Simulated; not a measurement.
input.yaml

```yaml
crystal:
  lattice:
    - [-3.0496157939, 3.0496157939, 1.6650902234]
    - [3.0496157939, -3.0496157939, 1.6650902234]
    - [3.0496157939, 3.0496157939, -1.6650902234]
  atoms:
    - { symbol: Lu, position: [0.0, 0.0, 0.0] }
    - { symbol: Lu, position: [0.75, 0.25, 0.5] }
hamiltonian:
  xc: r2scan
  pseudopotentials:
    kind: paw
    paw:
      Lu: "pseudopotentials/Lu.paw"
basis:
  ecutwfc: 500
  fft_grid_basis: typed
kpoints:
  mp_grid: { grid: [11, 11, 7], shift: [0, 0, 0] }
magnetization:
  spin_polarized: false
scf:
  occupations: { method: fermi_dirac, width: 0.1 }
relax:
  max_steps: 60
  f_tol: 0.01
  cell: {}
output:
  write_density: true
  write_potential: true
  elf: true
  volumetric_format: npy
```

Terminal output

```
Warning: crystal.symmetry: narrowed to the stabiliser of the k-point mesh — unitary ops 16 → 4; excluded 12 operations that carry a point of the 11×11×7 mesh (shift [0, 0, 0]) off the mesh (the run samples exactly the mesh kpoints.mp_grid names, as under crystal.symmetry.detect: false, and its converged state has the mesh's symmetry, not the crystal's; ε∞, the Born charges and the force constants of a linear response (`dielectric:` by the response, `phonons.method: dfpt`) are averaged over those of the crystal's operations that the state keeps within a tolerance, where `mesh_tensors`, `unaveraged_element` or `gamma_mean_max_change_ev_ang2` stands beside them; a row that `dielectric.field_direction` solves alone is averaged likewise, with nothing beside; a Γ-centred mesh of equal divisions is mapped onto itself by every operation and keeps the whole group, as does a half-shifted one under kpoints.further_shifts: images)
band count auto-derived: 31, from the close of a first SCF at 30 (N_el = 50.0; filled up to band 25; 30 by the electrons, moments and atoms)
Engine: dft, x86_64-unknown-linux-gnu
Pseudopotentials: kind: paw
Pseudopotential: Lu, paw, valence charge 25, recommended cutoff 500 eV (meta_gga) 
Functional definition: r2SCAN
  parameter k0 = 0.174
  parameter k1 = 0.065
  parameter a1 = 4.9479
  exchange = r2scan_x(k0 = k0, k1 = k1, a1 = a1)
  correlation = r2scan_c
Crystal: 2 atoms, lattice volume = 61.942 Å³
Basis set: ecut = 500 eV, 1567 PW (Γ), exchange–correlation on 144×144×144 points (64 copies of the dense FFT grid, shifted against one another)
Bands: 30, of which v1, the nominal top of the filled ones, is band 25 counted from 1 (24 counted from 0)
Symmetry: 4 space group operations
k-points: 234 of 847
Non-local potential: Lu, projectors of the file, l = 0: 3, l = 1: 2, l = 2: 2, l = 3: 3
PAW form: soft (Blöchl's): semilocal exchange-correlation on the pseudo side does not see the compensation charge
PAW frozen core: Lu, regenerated for the run's functional (the file was generated under x = pbe(κ = 0.804, μ = 0.2195149727645171), c = pbe(β = 0.06672455060314922))
PAW one-centre angular grid: Lu, 974 points (default); XC on 160 Gauss nodes
Initial density: superposition of atomic densities (neutral atoms: chi_scale 0, normalization atom), corrected by the library's trained network
Initial wavefunctions: pseudopotential atomic-orbital guess
Functional: x = r2scan, c = r2scan; τ floored in thin density (d = 2e-4 eV/Å³)
SCF iter   1: F=—  HF=-29486.450087 eV  |F-HF|=—  |Δ(HF+E_count)|=         —  Δρ=9.76e-3  dr2=4.09e-2  dr2_τ=1.72e-2  ethr=1.77e-3  ⟨swp⟩=5.8  Hψ=27830  notcnv=0
SCF iter   2: F=—  HF=-29486.439616 eV  |F-HF|=—  |Δ(HF+E_count)|=   1.05e-2  Δρ=6.74e-3  dr2=2.03e-2  dr2_τ=4.67e-3  ethr=8.18e-5  ⟨swp⟩=3.7  Hψ=22272  notcnv=0
SCF iter   3: F=—  HF=-29486.430270 eV  |F-HF|=—  |Δ(HF+E_count)|=   9.35e-3  Δρ=4.31e-3  dr2=1.02e-2  dr2_τ=3.57e-4  ethr=4.06e-5  ⟨swp⟩=2.0  Hψ=13914  notcnv=0
SCF iter   4: F=—  HF=-29486.431964 eV  |F-HF|=—  |Δ(HF+E_count)|=   1.69e-3  Δρ=1.15e-3  dr2=4.79e-4  dr2_τ=5.69e-5  ethr=2.04e-5  ⟨swp⟩=2.0  Hψ=12881  notcnv=0
SCF iter   5: F=—  HF=-29486.431915 eV  |F-HF|=—  |Δ(HF+E_count)|=   4.99e-5  Δρ=4.27e-4  dr2=9.27e-5  dr2_τ=2.33e-6  ethr=9.57e-7  ⟨swp⟩=2.0  Hψ=13064  notcnv=0
SCF iter   6: F=—  HF=-29486.431915 eV  |F-HF|=—  |Δ(HF+E_count)|=   9.41e-7  Δρ=1.17e-4  dr2=2.26e-6  dr2_τ=2.68e-7  ethr=1.85e-7  ⟨swp⟩=2.0  Hψ=13051  notcnv=0
...
relax step  19: F+E_penalty+E_count = -29487.44605087 eV  Δ(F+E_penalty+E_count) = -7.174e-3 eV  max|allowed force component| = 5.015e-4 eV/Å  Δτ_max = 0.0096 Å  P = +0.148 GPa  Ω = 57.991 Å³  energy of the carried Pulay correction = -1.489e-4 eV  (7 SCF iters, dr2 threshold 2.00e-7 eV, accepted)
Crystal: 2 atoms, lattice volume = 58.153 Å³
iter 1 solved again at ethr=1.53e-7 eV; its pass at ethr=3.10e-3 eV (dr2=7.64e-5 eV) is discarded
SCF iter   1: F=—  HF=-29487.444071 eV  |F-HF|=—  |Δ(HF+E_count)|=         —  Δρ=4.13e-4  dr2=4.80e-5  dr2_τ=2.17e-3  ethr=1.53e-7  ⟨swp⟩=3.3  Hψ=48352  notcnv=0
SCF iter   2: F=—  HF=-29487.446833 eV  |F-HF|=—  |Δ(HF+E_count)|=   2.76e-3  Δρ=2.48e-4  dr2=4.24e-5  dr2_τ=3.37e-6  ethr=9.60e-8  ⟨swp⟩=2.9  Hψ=14935  notcnv=0
SCF iter   3: F=—  HF=-29487.446838 eV  |F-HF|=—  |Δ(HF+E_count)|=   4.90e-6  Δρ=1.96e-4  dr2=2.80e-5  dr2_τ=4.62e-7  ethr=8.47e-8  ⟨swp⟩=1.0  Hψ=7254  notcnv=0
SCF iter   4: F=—  HF=-29487.446845 eV  |F-HF|=—  |Δ(HF+E_count)|=   6.96e-6  Δρ=1.15e-4  dr2=9.80e-6  dr2_τ=3.88e-7  ethr=5.61e-8  ⟨swp⟩=2.0  Hψ=10718  notcnv=0
SCF iter   5: F=—  HF=-29487.446847 eV  |F-HF|=—  |Δ(HF+E_count)|=   1.50e-6  Δρ=3.37e-5  dr2=3.13e-7  dr2_τ=3.09e-8  ethr=1.96e-8  ⟨swp⟩=2.0  Hψ=12759  notcnv=0
SCF iter   6: F=-29487.446847 eV  HF=-29487.446847 eV  |F-HF|=1.25e-8  |Δ(HF+E_count)|=   9.05e-8  Δρ=1.43e-5  dr2=6.81e-8  dr2_τ=2.59e-9  ethr=4.00e-10  ⟨swp⟩=10.9  Hψ=71179  notcnv=0
SCF 21 converged in 6 iterations: F = -29487.446847 eV  dr2 = 6.81e-8
  Residual-converged pass: ⟨swp⟩=1.0  Hψ=8197  notcnv=0  max |occ|·‖R‖ = 7.0e-9 eV (tolerance 1.0e-8 eV)  dr2=6.81e-8  dr2_τ=2.59e-9  dr2_onsite=1.39e-8  max |Δocc| = 8.4e-12
relax step  20: F+E_penalty+E_count = -29487.44684673 eV  Δ(F+E_penalty+E_count) = -7.959e-4 eV  max|allowed force component| = 3.593e-4 eV/Å  Δτ_max = 0.0023 Å  P = +0.027 GPa  Ω = 58.153 Å³  energy of the carried Pulay correction = -1.854e-4 eV  (6 SCF iters, dr2 threshold 2.00e-7 eV, accepted)
Crystal: 2 atoms, lattice volume = 58.187 Å³
iter 1 solved again at ethr=3.91e-9 eV; its pass at ethr=3.10e-3 eV (dr2=1.95e-6 eV) is discarded
SCF iter   1: F=—  HF=-29487.446781 eV  |F-HF|=—  |Δ(HF+E_count)|=         —  Δρ=6.34e-5  dr2=1.21e-6  dr2_τ=6.17e-5  ethr=3.91e-9  ⟨swp⟩=3.3  Hψ=46086  notcnv=0
SCF iter   2: F=—  HF=-29487.446856 eV  |F-HF|=—  |Δ(HF+E_count)|=   7.60e-5  Δρ=4.15e-5  dr2=1.27e-6  dr2_τ=8.47e-8  ethr=2.41e-9  ⟨swp⟩=3.3  Hψ=16277  notcnv=0
SCF iter   3: F=—  HF=-29487.446857 eV  |F-HF|=—  |Δ(HF+E_count)|=   1.58e-7  Δρ=3.20e-5  dr2=7.93e-7  dr2_τ=1.04e-8  ethr=2.41e-9  ⟨swp⟩=1.0  Hψ=7254  notcnv=0
SCF iter   4: F=—  HF=-29487.446857 eV  |F-HF|=—  |Δ(HF+E_count)|=   5.25e-7  Δρ=2.04e-5  dr2=1.71e-7  dr2_τ=1.90e-8  ethr=1.59e-9  ⟨swp⟩=2.0  Hψ=13159  notcnv=0
SCF iter   5: F=-29487.446857 eV  HF=-29487.446857 eV  |F-HF|=9.93e-10  |Δ(HF+E_count)|=   2.93e-7  Δρ=5.19e-6  dr2=1.56e-8  dr2_τ=4.60e-10  ethr=3.45e-11  ⟨swp⟩=8.0  Hψ=65861  notcnv=0
SCF 22 converged in 5 iterations: F = -29487.446857 eV  dr2 = 1.56e-8
relax step  21: F+E_penalty+E_count = -29487.44685687 eV  Δ(F+E_penalty+E_count) = -1.014e-5 eV  max|allowed force component| = 1.706e-5 eV/Å  Δτ_max = 0.0005 Å  P = +0.001 GPa  Ω = 58.187 Å³  energy of the carried Pulay correction = -1.933e-4 eV  (5 SCF iters, dr2 threshold 1.73e-8 eV, accepted)
iter 1 solved again at ethr=6.74e-9 eV; its pass at ethr=3.10e-3 eV (dr2=3.37e-6 eV) is discarded
SCF iter   1: F=—  HF=-29487.447089 eV  |F-HF|=—  |Δ(HF+E_count)|=         —  Δρ=5.51e-5  dr2=1.79e-7  dr2_τ=1.47e-6  ethr=6.74e-9  ⟨swp⟩=4.8  Hψ=57105  notcnv=0
SCF iter   2: F=—  HF=-29487.447090 eV  |F-HF|=—  |Δ(HF+E_count)|=   1.38e-6  Δρ=2.80e-5  dr2=6.09e-8  dr2_τ=7.23e-8  ethr=3.58e-10  ⟨swp⟩=2.0  Hψ=13196  notcnv=0
SCF iter   3: F=—  HF=-29487.447090 eV  |F-HF|=—  |Δ(HF+E_count)|=   3.41e-7  Δρ=1.07e-5  dr2=1.69e-8  dr2_τ=9.39e-9  ethr=1.22e-10  ⟨swp⟩=2.0  Hψ=13176  notcnv=0
SCF iter   4: F=—  HF=-29487.447090 eV  |F-HF|=—  |Δ(HF+E_count)|=   4.46e-8  Δρ=3.44e-6  dr2=3.63e-9  dr2_τ=2.67e-10  ethr=3.38e-11  ⟨swp⟩=2.0  Hψ=12902  notcnv=0
SCF iter   5: F=—  HF=-29487.447090 eV  |F-HF|=—  |Δ(HF+E_count)|=  2.51e-10  Δρ=1.03e-6  dr2=8.47e-10  dr2_τ=2.95e-11  ethr=7.27e-12  ⟨swp⟩=2.0  Hψ=12939  notcnv=0
SCF iter   6: F=—  HF=-29487.447090 eV  |F-HF|=—  |Δ(HF+E_count)|=  2.04e-10  Δρ=5.65e-7  dr2=2.55e-10  dr2_τ=3.71e-12  ethr=1.69e-12  ⟨swp⟩=2.6  Hψ=12251  notcnv=0
```

The calculation hadn't finished when its time ran out.

Cost: the r2SCAN relaxation behind this (2 atoms in its input) was stopped at its time limit after 30 min of wall time on one thread of Intel Xeon Platinum 8259CL (Skylake/Cascade Lake). The command was `dft run input.yaml --threads 1 --pin off --max-ram 3584MiB --backend cpu --events-out ev --progress --plain --runs-dir out`. The host was shared, and the program was a development build.
